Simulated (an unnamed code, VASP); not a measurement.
## W in VASP and in the unnamed code

INCAR

```
SYSTEM = W
PREC = Accurate
ENCUT = 600
EDIFF = 1E-6
ISMEAR = -1
SIGMA = 0.05
LREAL = .False.
LASPH = .True.
NELM = 80
ALGO = Normal
ISIF = 3
LWAVE = .False.
LCHARG = .False.
GGA = PS
IBRION = 2
NSW = 60
EDIFFG = -0.005
```

KPOINTS

```
Automatic mesh
0
Gamma
  18 18 18
  0 0 0
```

POSCAR

```
W
1.0
    0.0000000000      1.9872944555      1.9872944555
    1.9872944555      0.0000000000      1.9872944555
    1.9872944555      1.9872944555      0.0000000000
W
1
Direct
    0.0000000000      0.0000000000      0.0000000000
```

Input for the unnamed code:

```yaml
crystal:
  lattice:
    - [0.0, 1.9872944555, 1.9872944555]
    - [1.9872944555, 0.0, 1.9872944555]
    - [1.9872944555, 1.9872944555, 0.0]
  atoms:
    - { symbol: W, position: [0.0, 0.0, 0.0] }
kpoints:
  mp_grid: { grid: [18, 18, 18] }
scf:
  occupations: { method: fermi_dirac, width: 0.05 }
hamiltonian:
  xc: pbesol
  pseudopotentials: { kind: paw }
output:
  forces: true
  stress: true
relax:
  f_tol: 0.005
  max_steps: 40
  cell: {}
```

Alike in both runs: task relaxation of cell and atoms; functional PBEsol; k mesh 18 × 18 × 18; occupations fermi-dirac, width 0.05 eV; no spin polarisation.

|  | VASP | unnamed code |
| --- | --- | --- |
| version | VASP 6.6.1 | unnamed code |
| potentials or method | VASP PAW PBE potentials, release 64 (W_sv) | PAW with the unnamed code's default frozen-core files, scalar-relativistic |
| plane-wave cutoff (eV) | 600 | 420 |
| valence electrons in the cell | 14 | 14 |

|  | VASP | unnamed code | unnamed code less VASP |
| --- | --- | --- | --- |
| relaxed volume (Å³/atom) | 16.02 | 15.98 | -0.038 |
| relaxed cell length with the largest relative difference (Å) | 2.829 | 2.827 | -0.0023 |
| energy change over the relaxation (meV/atom) | -6 | -5 | +1.4 |

Caveats: the PAW data sets were made with another functional, which shifts forces and pressure a little (VASP). The runs have no spin-orbit coupling, so splittings on W are missing.

Time and hardware:

- unnamed code: 8.4 s of wall time on 1 thread of an Arm Neoverse V1, started by `dft run input.yaml --threads 1 --pin off --max-ram 2048MiB --backend cpu --events-out ev --progress --plain --runs-dir out`.

Each run was timed once on a shared host, so it is rough. The unnamed code's time covers its whole relaxation, of 5 steps. The unnamed code was a development build. These times show the scale of the cost.
